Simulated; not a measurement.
input.yaml

```yaml
crystal:
  lattice:
    - [2.970046917, 0.0, 0.0]
    - [-1.4850234585, 2.5721360805, 0.0]
    - [0.0, 0.0, 4.5252784683]
  atoms:
    - { symbol: As, position: [0.3333333333, 0.6666666667, 0.25] }
    - { symbol: As, position: [0.6666666667, 0.3333333333, 0.75] }
hamiltonian:
  xc: rpbe
  pseudopotentials:
    kind: paw
    paw:
      As: "pseudopotentials/As.paw"
basis:
  ecutwfc: 420
  fft_grid_basis: typed
kpoints:
  mp_grid: { grid: [13, 13, 8], shift: [0, 0, 0] }
magnetization:
  spin_polarized: false
scf:
  occupations: { method: fermi_dirac, width: 0.1 }
  lower_state_search: "off"
output:
  stress: true
```

Terminal output

```
Engine: dft, x86_64-unknown-linux-gnu
Pseudopotentials: kind: paw
Pseudopotential: As, paw, valence charge 15, recommended cutoff 420 eV (normal) 
Functional definition: RPBE
  parameter kappa = 0.804
  parameter beta = 0.06672455060314922
  exchange = rpbe_x(kappa = kappa, mu = beta*pi^2/3)
  correlation = pbe_c(beta = beta)
Crystal: 2 atoms, lattice volume = 34.570 Å³
Basis set: ecut = 420 eV, 651 PW (Γ)
Bands: 19, of which v1, the nominal top of the filled ones, is band 15 counted from 1 (14 counted from 0)
Symmetry: 24 space group operations
Space group: P63/mmc (ITA 194), of the structure as read, at distance tolerance 3.3e-5 Å
k-points: 105 of 1352
Non-local potential: As, projectors of the file, l = 0: 2, l = 1: 2, l = 2: 3, l = 3: 1
PAW form: soft (Blöchl's): semilocal exchange-correlation on the pseudo side does not see the compensation charge
PAW frozen core: As, regenerated for the run's functional, and the local potential with it (the file was generated under x = pbe(κ = 0.804, μ = 0.2195149727645171), c = pbe(β = 0.06672455060314922))
PAW one-centre angular grid: As, 590 points (default); XC on 64 Gauss nodes
Initial density: superposition of atomic densities (neutral atoms: chi_scale 0, normalization atom), corrected by the library's trained network
Initial wavefunctions: pseudopotential atomic-orbital guess
Functional: x = rpbe, c = pbe(β = 0.06672455060314922)
SCF iter   1: F=—  HF=-9722.722719 eV  |F-HF|=—  |Δ(HF+E_count)|=         —  Δρ=2.79e-3  dr2=1.16e-3  ethr=1.77e-3  ⟨swp⟩=5.0  Hψ=8952  notcnv=0
SCF iter   2: F=—  HF=-9722.722948 eV  |F-HF|=—  |Δ(HF+E_count)|=   2.30e-4  Δρ=1.72e-3  dr2=5.97e-4  ethr=3.86e-6  ⟨swp⟩=2.0  Hψ=4023  notcnv=0
SCF iter   3: F=—  HF=-9722.723199 eV  |F-HF|=—  |Δ(HF+E_count)|=   2.50e-4  Δρ=5.79e-4  dr2=5.05e-5  ethr=1.99e-6  ⟨swp⟩=2.1  Hψ=2646  notcnv=0
SCF iter   4: F=—  HF=-9722.723243 eV  |F-HF|=—  |Δ(HF+E_count)|=   4.41e-5  Δρ=6.06e-5  dr2=6.36e-7  ethr=1.68e-7  ⟨swp⟩=2.0  Hψ=3509  notcnv=0
SCF iter   5: F=—  HF=-9722.723243 eV  |F-HF|=—  |Δ(HF+E_count)|=   5.69e-7  Δρ=8.36e-6  dr2=1.98e-8  ethr=2.12e-9  ⟨swp⟩=2.0  Hψ=3554  notcnv=0
SCF iter   6: F=-9722.723243 eV  HF=-9722.723243 eV  |F-HF|=7.67e-9  |Δ(HF+E_count)|=   6.89e-8  Δρ=2.24e-6  dr2=1.19e-9  ethr=6.60e-11  ⟨swp⟩=4.0  Hψ=6586  notcnv=0
SCF 1 converged in 6 iterations: F = -9722.723243 eV  dr2 = 1.19e-9
SCF converged after 6 iterations
Free energy (F): -9722.723243 eV
Harris-Foulkes:  -9722.723243 eV  (|F-HF|=7.67e-9)
Internal energy: -9722.688461 eV  (E = F + TS)
E sigma→0 (E₀):  -9722.705852 eV
Entropy (-TS):   -0.034782 eV (-17.391 meV/atom)
Fermi energy:    14.349176 eV
--- Per-component energies (eV) ---
  E_band       = -360.066727
  E_kinetic    = 206.850963
  E_local      = -2723.603087  (includes V_loc(G=0)·N_el)
  E_nonlocal   = -1344.839396
  E_hartree    = 1595.145162
  E_xc         = -160.076770
  E_vxc        = -160.364463  (∫ρ·V_xc dr)
  E_paw        = -3678.963973  (= ΣΔE_a)
  E_vpaw       = 471.596125  (= ΣTr[D̂ρ^β])
  E_aug_tail   = 0.000014  (compensation charges beyond the density's cutoff)
  E_ewald      = -3616.733065
  E_core_change = -0.468310  (= ΣΔE_core)
  E_smearing   = -0.034782  (= −TS)
  E_closure    = 0.000000  (closes the sum)
  Σ components = -9722.723243   (vs F -9722.723243, Δ=0.00e0)
--- Stress (GPa, compression-positive) ---
       12.792649      -0.000000       0.000000
        0.000000      12.792649      -0.000000
        0.000000      -0.000000      12.690897
  P = ⅓ Tr σ = 12.7587 GPa (127.587 kbar)
```

The RPBE equation of state behind this (2 atoms in its input) took 2.2 s of wall time on 2 threads of Intel Xeon Platinum 8488C (Sapphire Rapids). The host was shared, so the time is rough. The program was a development build.
